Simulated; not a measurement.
Computed with DFT PBE, scalar-relativistic, plane waves, PAW, and for the lanthanide a 4f-in-core norm-conserving potential. Cutoff 630 eV, Γ-centred meshes of about 0.25 Å⁻¹ or finer for metals and 0.3 Å⁻¹ for insulators (2π included), Gaussian smearing. No spin polarisation.

Temperature and zero-point effects are left out.

Compare these two cells of LiDy₄Ru, each relaxed at this level.

A.

```
Li Dy Ru
1.0
     2.54515    1.46945    7.31326
    -2.54515    1.46945    7.31326
     0.00000   -2.93889    7.31326
Li Dy Ru
1 4 1
Direct
  0.50000 0.50000 0.50000
  0.70226 0.70226 0.70226
  0.12112 0.12112 0.12112
  0.87888 0.87888 0.87888
  0.29774 0.29774 0.29774
  0.00000 0.00000 0.00000
```

B.

```
Li Dy Ru
1.0
     3.48393    0.00000    0.00000
    -1.74197    3.01717    0.00000
     0.00000    0.00000   15.35126
Li Dy Ru
1 4 1
Direct
  0.00000 0.00000 0.50000
  0.66667 0.33333 0.87398
  0.66667 0.33333 0.32370
  0.33333 0.66667 0.67630
  0.33333 0.66667 0.12602
  0.00000 0.00000 0.00000
```

Question: Which is lower in energy, and by how much?

Answer: A is lower, by 65 meV/atom. A has space group R-3m (No. 166), 27.4 Å³/atom and no gap on its mesh; B has space group P-3m1 (No. 164), 26.9 Å³/atom and no gap. Counting all near atoms (those within 1.25 times the shortest distance at each site; a plus sign parts nearer from farther groups; a slash parts the counts of unlike sites), A has Li 6, Dy 1+3/9, Ru 2+6 and B has Li 12, Dy 3+6/12, Ru 6+6. In A, Li has 6 Dy at 3.10 Å; Dy on its first site is surrounded by 3 Ru at 3.04 Å, 6 Dy at 3.33–3.49 Å and 1 Dy at 3.88 Å; Ru has 2 Dy at 2.66 Å and 6 Dy at 3.04 Å; 1 more site not described. In B, around Li lie 6 Dy at 3.37 Å and 6 Li at 3.48 Å; around Dy on its first site lie 3 Ru at 2.79 Å and 9 Dy at 3.48–3.64 Å; around Ru lie 6 Dy at 2.79 Å and 6 Ru at 3.48 Å; 1 more site not described. Both come from trial cells of a structure search, whose lowest cell (C2/m, 26.4 Å³/atom) lies 83 meV/atom below the lower of the two.

A magnetic state wasn't ruled out in cells without spin, among them P-3m1. Trial moments fell under 0.15 μB along the way in R-3m and P-3m1; another start might hold them. With atoms moved at random, A (by 83 meV/atom) fell into a lower structure. B had no clear such test and can be a saddle point. Some types were kept out of the candidates beforehand, so the set may lack a known form.

The lanthanide is trivalent by construction, without f bands, f moments or other valences.

Wall times, where recorded: PBE single point (2 runs, 6 atoms), 33 s to 1.7 min each on one thread; PBE cell relaxation (3 runs, 6 to 12 atoms), 2.8 to 4.2 min each on 1 to 4 threads; PBE phonon run, 38 min on 3 threads. They ran on Arm Neoverse V1. Launch command of the longest: `dft run input.yaml --threads 3 --pin off --max-ram 8448MiB --backend cpu --events-out ev --progress --plain --runs-dir out`. Each time covers all that its run computed. The hosts were shared, and the program was a development build.
